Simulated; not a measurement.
# GeSe2: the cost of one run

Program: an electronic-structure code. Level of theory: reference: DFT, r2SCAN, plane waves, PAW. These are calculated values, not measurements.

2 further runs of the same task are left out: 2 that didn't finish.

### Step 1. The starting structure

The structure is trigonal, space group P-3m1 (No. 164). The conventional cell has a = 3.598 Å, b = 3.598 Å, c = 6.146 Å, α = 90.00°, β = 90.00°, γ = 120.00°. Ge (site symmetry -3m) has 6 Se at 2.56 Å as nearest neighbours. Se (site symmetry 3m) has 3 Ge at 2.56 Å as nearest neighbours.

Coordinates:

```
Ge Se
1.0
     3.59832    0.00000    0.00000
    -1.79916    3.11624    0.00000
     0.00000    0.00000    6.14616
Ge Se
1 2
Cartesian
  0.0000 0.0000 0.0000
  0.0000 2.0775 1.4897
  1.7992 1.0387 4.6565
```

### Step 2. Reference

Input file input.yaml:

```yaml
crystal:
  lattice:
    - [3.5983186786, 0.0, 0.0]
    - [-1.7991593393, 3.1162353866, 0.0]
    - [0.0, 0.0, 6.1461566117]
  atoms:
    - { symbol: Ge, position: [0.0, 0.0, 0.0] }
    - { symbol: Se, position: [0.3333333333, 0.6666666667, 0.2423790611] }
    - { symbol: Se, position: [0.6666666667, 0.3333333333, 0.7576209389] }
kpoints:
  mp_grid: { grid: [6, 6, 4] }
hamiltonian:
  xc: r2scan
scf:
  occupations: { method: fermi_dirac, width: 0.02 }
  n_extra_bands: 4
output:
  forces: true
  stress: true
  eigenvalues: true
```

Command:

```bash
$ dft run input.yaml --threads 4 --pin off --max-ram 3686MiB --backend cpu --events-out ev --progress --plain --runs-dir out
```

What time and memory should one allow on 4 threads of an x86-64 CPU, shared host?

About 6.6 s, with a peak of 0.55 GiB.
